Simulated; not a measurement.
## Be, dhcp: geometry optimisation

Theory: DFT, RPBE, plane waves (420 eV) with PAW, scalar-relativistic. (PAW data from PBE, frozen cores regenerated.)

k-point mesh 16×16×5, Fermi-Dirac smearing 0.1 eV, no spin polarisation. Cell and atoms relax.

Starting structure:

```yaml
crystal:
  lattice:
    - [2.2554104699, 0.0, 0.0]
    - [-1.127705235, 1.9532427629, 0.0]
    - [0.0, 0.0, 7.3661705948]
  atoms:
    - { symbol: Be, position: [0.0, 0.0, 0.0] }
    - { symbol: Be, position: [0.0, 0.0, 0.5] }
    - { symbol: Be, position: [0.3333333333, 0.6666666667, 0.25] }
    - { symbol: Be, position: [0.6666666667, 0.3333333333, 0.75] }
hamiltonian:
  xc: rpbe
  pseudopotentials:
    kind: paw
    paw:
      Be: "pseudopotentials/Be.paw"
basis:
  ecutwfc: 420
  fft_grid_basis: typed
kpoints:
  mp_grid: { grid: [16, 16, 5], shift: [0, 0, 0] }
magnetization:
  spin_polarized: false
scf:
  occupations: { method: fermi_dirac, width: 0.1 }
relax:
  max_steps: 60
  f_tol: 0.01
  cell: {}
```

Task: The pressure at the start is -0.2 GPa. By how much does the volume change?

Result: From 8.11 to 8.11 Å³ per atom, -0.1 %. The final cell has a = 2.275 Å, c = 7.236 Å (c/a = 3.181).

Task: How much energy does the relaxation gain?

Result: 4.3 meV per atom.

Path of the relaxation (the plane waves are chosen anew near the end, which can shift the energy a little):

| step | E − E(final) (meV/atom) | V (Å³/atom) | P (GPa) | max force (eV/Å) |
| --- | --- | --- | --- | --- |
| 0 | 4.32 | 8.113 | -0.19 | 0.000 |
| 1 | 0.01 | 8.103 | 0.10 | 0.000 |
| 2 | 0.00 | 8.107 | 0.03 | 0.000 |
| 3 | 0.00 | 8.107 | 0.03 | 0.000 |

Cost: the RPBE relaxation behind this (4 atoms in its input) took 2.9 s (wall time) on 2 threads of Intel Xeon Platinum 8488C (Sapphire Rapids). The command was `dft run input.yaml --threads 2 --pin off --max-ram 5120MiB --backend cpu --events-out ev --progress --plain --runs-dir out`. The host was shared, so the time is rough. The program was a development build.
